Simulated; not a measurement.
**Mg started on a Hf site and Mg started on a Hf site, 8.83 Å apart on the ideal sites in orthorhombic Pca2_1 HfO2, 96 atoms, charge 0**

These are results of an electronic-structure code, DFT, PBEsol, PAW, plane waves, not measurements.

Command:

```sh
dft run in.yaml --threads 8 --pin off --max-ram 118750MiB --runs-dir r --events-out ev --progress --plain --backend cuda --devices 0, --max-vram 170GiB
```

The input less its lattice and atoms:

```yaml
crystal:
  symmetry: { detect: false }
kpoints:
  mp_grid: { grid: [1, 1, 1], shift: [0.25, 0.25, 0.25] }
hamiltonian:
  xc: pbesol
scf:
  occupations: { method: fermi_dirac, width: 0.01 }
relax:
  f_tol: 0.03
  max_steps: 80
  escape_saddle: false
  adjacent_minimum: "off"
output:
  forces: true
  eigenvalues: true
  populations: true
```

Start:

```xyz
96
Lattice="10.4566 0.0000 0.0000 0.0000 10.0346 0.0000 0.0000 0.0000 10.0831" Properties=species:S:1:pos:R:3 pbc="T T T"
Mg    0.1715    1.3538    1.2754
Mg    5.4122    6.3468    6.2940
Hf    0.1796    1.3435    6.2500
Hf    0.1645    6.3342    1.2768
Hf    0.1658    6.3582    6.2934
Hf    5.4053    1.3211    1.2489
Hf    5.4277    1.3349    6.2809
Hf    5.3891    6.3537    1.2611
Hf    5.0440    3.6597    3.7601
Hf    5.0479    3.6628    8.7981
Hf    5.0693    8.6912    3.7942
Hf    5.0694    8.7063    8.8336
Hf   10.2730    3.6717    3.7481
Hf   10.2621    3.6938    8.8214
Hf   10.2698    8.7298    3.8025
Hf   10.3407    8.7135    8.7828
Hf    2.7969    3.6787    1.1962
Hf    2.7926    3.6603    6.2848
Hf    2.7924    8.6878    1.2763
Hf    2.7839    8.7120    6.2859
Hf    8.0149    3.6775    1.2314
Hf    8.0143    3.6701    6.2968
Hf    8.0021    8.6913    1.2176
Hf    8.0387    8.6823    6.2698
Hf    2.4336    1.3242    3.7866
Hf    2.4451    1.3260    8.8320
Hf    2.4615    6.3678    3.7488
Hf    2.4305    6.3260    8.7914
Hf    7.6946    1.3646    3.7566
Hf    7.6781    1.3468    8.8082
Hf    7.6579    6.3628    3.7620
Hf    7.6518    6.3708    8.8334
O     1.8897    0.3244    0.5667
O     1.9051    0.3372    5.5874
O     1.9258    5.3808    0.5516
O     1.9378    5.3906    5.6212
O     7.1622    0.3686    0.5704
O     7.1572    0.3632    5.5707
O     7.1138    5.3780    0.5617
O     7.1397    5.3894    5.5734
O     3.3292    4.6512    3.0679
O     3.3167    4.6430    8.1126
O     3.2928    9.7089    3.0719
O     3.3071    9.7054    8.1399
O     8.5344    4.6441    3.1197
O     8.5124    4.5999    8.0955
O     8.5407    9.6836    3.0443
O     8.5026    9.6936    8.1070
O     4.5338    4.6519    0.5688
O     4.5357    4.7162    5.6090
O     4.5129    9.6485    0.5513
O     4.5262    9.6977    5.5664
O     9.7519    4.6567    0.5631
O     9.7533    4.6652    5.5928
O     9.7677    9.6617    0.5513
O     9.7364    9.7044    5.5959
O     0.6796    0.3127    3.0944
O     0.7197    0.3593    8.1090
O     0.7140    5.4148    3.0833
O     0.7046    5.3601    8.0974
O     5.9124    0.3582    3.0739
O     5.9401    0.3661    8.1407
O     5.9262    5.3836    3.0830
O     5.8967    5.3789    8.1022
O     4.0065    2.3314    2.5157
O     4.0372    2.3172    7.5399
O     4.0014    7.3833    2.5194
O     4.0312    7.2612    7.5509
O     9.2291    2.3194    2.5256
O     9.2552    2.2840    7.5491
O     9.2548    7.2809    2.5227
O     9.2234    7.2900    7.5417
O     1.3794    2.6917    2.5174
O     1.3868    2.7004    7.5686
O     1.3842    7.7276    2.4813
O     1.3897    7.7563    7.5632
O     6.6090    2.6985    2.4958
O     6.6386    2.7247    7.5476
O     6.6094    7.7282    2.5211
O     6.6088    7.7667    7.5874
O     1.2665    2.7464    5.0129
O     1.2091    2.6904    0.0007
O     1.1993    7.7369    5.0619
O     1.2499    7.7342    0.0036
O     6.4548    2.7230    5.0588
O     6.4459    2.7242    0.0024
O     6.4365    7.7128    5.0504
O     6.4692    7.7266   10.0352
O     3.8339    2.3126    5.0776
O     3.8176    2.3046   10.0598
O     3.8362    7.3563    5.0300
O     3.8571    7.2870    0.0198
O     9.0426    2.2997    5.0455
O     9.0271    2.3199    0.0353
O     9.0772    7.3100    5.0657
O     9.0204    7.3483    0.0189
```

Steps:

| step | energy less the first (eV) | largest force component (eV/Å) |
| --- | --- | --- |
| start | 0.000 | 1.608 |
| 1 | -1.273 | 0.558 |
| 2 | -1.581 | 0.265 |
| 3 | -1.689 | 0.108 |
| 4 | -1.693 | 0.042 |
| 5 | -1.694 | 0.018 |

End:

```xyz
96
Lattice="10.4566 0.0000 0.0000 0.0000 10.0346 0.0000 0.0000 0.0000 10.0831" Properties=species:S:1:pos:R:3 pbc="T T T"
Mg    0.1879    1.3037    1.3403
Mg    5.4166    6.3214    6.3817
Hf    0.1808    1.3449    6.2691
Hf    0.1750    6.3646    1.2526
Hf    0.1568    6.3591    6.3106
Hf    5.3849    1.3417    1.2689
Hf    5.4031    1.3470    6.2941
Hf    5.4090    6.3625    1.2274
Hf    5.0471    3.6943    3.7958
Hf    5.0568    3.6673    8.8271
Hf    5.0690    8.6389    3.8018
Hf    5.0596    8.6404    8.7583
Hf   10.2878    3.6230    3.7168
Hf   10.2973    3.6217    8.8435
Hf   10.2853    8.6844    3.7854
Hf   10.2755    8.7116    8.8375
Hf    2.7499    3.6479    1.2437
Hf    2.8126    3.6758    6.2907
Hf    2.7878    8.6923    1.2374
Hf    2.7936    8.6641    6.2979
Hf    8.0219    3.6468    1.2564
Hf    8.0162    3.6750    6.2790
Hf    8.0409    8.6931    1.2488
Hf    7.9782    8.6650    6.2851
Hf    2.4298    1.3538    3.7571
Hf    2.4160    1.3570    8.8383
Hf    2.4523    6.3828    3.7774
Hf    2.4563    6.3817    8.7931
Hf    7.6845    1.3643    3.7513
Hf    7.6806    1.3655    8.8189
Hf    7.6443    6.3748    3.7963
Hf    7.6583    6.3714    8.7987
O     1.9204    0.3074    0.4957
O     1.9369    0.3574    5.6025
O     1.9404    5.3944    0.5690
O     1.9270    5.3778    5.6047
O     7.1550    0.3607    0.5631
O     7.1686    0.3770    5.6104
O     7.1652    5.3748    0.5612
O     7.1491    5.3248    5.5372
O     3.2934    4.6719    3.0829
O     3.2949    4.6483    8.1335
O     3.3292    9.7082    3.0271
O     3.3203    9.6971    8.1092
O     8.5486    4.6799    3.0677
O     8.5572    4.6908    8.0688
O     8.5234    9.6657    3.0918
O     8.5218    9.6892    8.1242
O     4.5237    4.6578    0.5615
O     4.5107    4.6819    5.5678
O     4.5470    9.6778    0.5309
O     4.5429    9.6966    5.5932
O     9.7710    4.6794    0.5515
O     9.7752    4.6605    5.5728
O     9.7387    9.6989    0.5261
O     9.7518    9.6751    5.6028
O     0.7122    0.3351    3.1781
O     0.6953    0.3435    8.0780
O     0.6829    5.3713    3.0698
O     0.6929    5.3596    8.1208
O     5.9213    0.3423    3.0791
O     5.9113    0.3540    8.1112
O     5.9235    5.3609    3.0366
O     5.9404    5.3524    8.2197
O     4.0059    2.3234    2.5263
O     4.0094    2.3097    7.5623
O     4.0162    7.3091    2.4975
O     3.9753    7.3159    7.5408
O     9.2033    2.2986    2.4993
O     9.2446    2.2918    7.5391
O     9.2374    7.3269    2.5208
O     9.2341    7.3406    7.5679
O     1.4003    2.7305    2.5378
O     1.3856    2.7069    7.5465
O     1.4022    7.7429    2.5261
O     1.3794    7.7333    7.5651
O     6.6074    2.7161    2.5236
O     6.6307    2.7255    7.5676
O     6.6137    7.7244    2.5047
O     6.6286    7.7478    7.5793
O     1.2266    2.7253    5.0388
O     1.2640    2.7554   10.0615
O     1.1852    7.7144    5.0554
O     1.2186    7.7187   10.0784
O     6.4468    2.7014    5.0367
O     6.4135    2.6972    0.0138
O     6.4924    7.7727    5.0197
O     6.4552    7.7428   10.0802
O     3.8372    2.2946    5.0437
O     3.8320    2.2831    0.0147
O     3.7599    7.4123    4.9767
O     3.8459    7.3273   10.0650
O     9.0740    2.3100    5.0234
O     8.9880    2.3950   10.0183
O     9.0604    7.3003    5.0561
O     9.0656    7.3117    0.0022
```

The calculation finished and met its thresholds.

Time: 7.7 s of wall time on one NVIDIA GB200 with 8 processor threads, on a host shared with other runs; peak host memory 2 GiB.

How much energy did the relaxation gain, and which atom moved most?

1.69 eV in 5 steps, from a start with small random displacements; atom 94 (O) moved 0.13 Å, the median atom 0.04 Å (drift of the whole cell removed).

The run had no spin, and a state with a moment may lie lower. The one k point has no symmetry partners, which can distort the end along one axis.
